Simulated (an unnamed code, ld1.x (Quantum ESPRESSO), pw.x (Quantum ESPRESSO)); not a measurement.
## Pt (Z = 78): does the TM potential hold in the solid?

Pt (Z = 78), norm-conserving Troullier–Martins (Kleinman–Bylander form), made with ld1.x (Quantum ESPRESSO) 7.5 (PBE, scalar-relativistic). Core [Xe] 4f14, reference 5d10 6s0 6p0. Waves: 6p (bound, empty): rc 3.00 bohr; 5d (bound): rc 2.20 bohr; 6s (bound, empty): rc 2.34 bohr. Local part: the s channel. Core correction: Bessel-smoothed model core, default radius (core density twice the valence density).

Crystal test: sc Pt in pw.x 7.5, no spin, 12³ k-points, Fermi–Dirac smearing 0.01 Ry, cutoffs 60/240 Ry. The reference is all-electron LAPW (unnamed code) with the same functional, mesh and smearing; V0 and B0 come from Birch–Murnaghan fits to the pressures at five volumes. Errors are pseudo minus all-electron; Δ is the rms difference of the E(V) curves that follow from these fits, minima aligned, over ±6 % about the mean V0. Mesh and smearing are coarse, so the numbers serve the comparison and aren't converged zero-temperature values; the lattice is a test structure that the element need not adopt.

All-electron: a0 = 2.626 Å (V0 = 18.11 Å³/atom), B0 = 184.3 GPa.

Q: How far does the potential miss the all-electron equation of state?

A: mean pressure error (GPa): +7.37; a0 (Å): 2.660; a0 error (%): +1.30; B0 error (%): -6.6; Δ (meV/atom): 27.9. The largest radius (3.00 bohr) exceeds half the bond length (2.49 bohr), so the spheres overlap, which is one possible source of error among others. This is a poor potential for the solid.

```
V (Å³/atom)  P all-electron (GPa)  P pseudo (GPa)
     17.283                  9.80           18.63
     17.738                  4.08           12.09
     18.193                 -0.80            6.48
     18.648                 -4.96            1.68
     19.103                 -8.49           -2.40
```

Q: At the middle volume, how do free energy and pressure move when the wave cutoff is lowered (ecutrho kept at four times it)?

A:

```json
{"cutoff (Ry)": "27", "shift of F (meV/atom)": "+2791.0", "shift of P (GPa)": "-124.42"}
{"cutoff (Ry)": "36", "shift of F (meV/atom)": "+138.7", "shift of P (GPa)": "-11.37"}
{"cutoff (Ry)": "48", "shift of F (meV/atom)": "+6.5", "shift of P (GPa)": "+0.20"}
```

Input at the middle volume:

```
&control
  calculation='scf', prefix='x', pseudo_dir='./', outdir='./tmp', tstress=.true., disk_io='none'
/
&system
  ibrav=0, nat=1, ntyp=1, ecutwfc=60, ecutrho=240, nbnd=12,
  occupations='smearing', smearing='fd', degauss=0.01
/
&electrons
  conv_thr=1e-09, mixing_beta=0.4, electron_maxstep=70
/
ATOMIC_SPECIES
Pt 1.0 Pt.UPF
CELL_PARAMETERS angstrom
  2.63007484 0.00000000 0.00000000
  0.00000000 2.63007484 0.00000000
  0.00000000 0.00000000 2.63007484
ATOMIC_POSITIONS crystal
Pt 0.0000 0.0000 0.0000
K_POINTS automatic
12 12 12 0 0 0
```

```bash
pw.x < Pt.scf.in > Pt.scf.out
```

Lines of the output:

```
Message from routine setup:
     using ibrav=0 with symmetry is DISCOURAGED, use correct ibrav instead
     lattice parameter (alat)  =       4.9701  a.u.
     unit-cell volume          =     122.7724 (a.u.)^3
     number of electrons       =        10.00
     number of Kohn-Sham states=           12
     kinetic-energy cutoff     =      60.0000  Ry
     charge density cutoff     =     240.0000  Ry
     scf convergence threshold =      1.0E-09
     Exchange-correlation= PBE
     number of k points=    84  Fermi-Dirac smearing, width (Ry)=  0.0100
     iteration #  1     ecut=    60.00 Ry     beta= 0.40
     total energy              =     -95.58577092 Ry
     estimated scf accuracy    <       0.26910993 Ry
     iteration #  2     ecut=    60.00 Ry     beta= 0.40
     total energy              =     -95.62745394 Ry
     estimated scf accuracy    <       0.00318106 Ry
     iteration #  3     ecut=    60.00 Ry     beta= 0.40
     total energy              =     -95.62806294 Ry
     estimated scf accuracy    <       0.00031915 Ry
     iteration #  4     ecut=    60.00 Ry     beta= 0.40
     total energy              =     -95.62807624 Ry
     estimated scf accuracy    <       0.00000389 Ry
     iteration #  5     ecut=    60.00 Ry     beta= 0.40
     total energy              =     -95.62807694 Ry
     estimated scf accuracy    <       0.00000056 Ry
     iteration #  6     ecut=    60.00 Ry     beta= 0.40
     total energy              =     -95.62807697 Ry
     estimated scf accuracy    <          4.7E-09 Ry
     iteration #  7     ecut=    60.00 Ry     beta= 0.40
     the Fermi energy is    13.4632 ev
!    total energy              =     -95.62807697 Ry
     estimated scf accuracy    <          1.9E-10 Ry
     smearing contrib. (-TS)   =      -0.00593849 Ry
     The total energy is F=E-TS. E is the sum of the following terms:
     one-electron contribution =      10.44535826 Ry
     hartree contribution      =       6.07646109 Ry
     xc contribution           =     -55.05686875 Ry
     ewald contribution        =     -57.08708909 Ry
     convergence has been achieved in   7 iterations
          total   stress  (Ry/bohr**3)                   (kbar)     P=       64.78
     Message from routine punch:
     Nothing written, as per user request (disk_io='none')
```

The run at the middle volume (84 k-points, 7 iterations) took about 5.4 s on one core of a shared host (Neoverse-V2, 32 threads, 247 GiB, load 24).
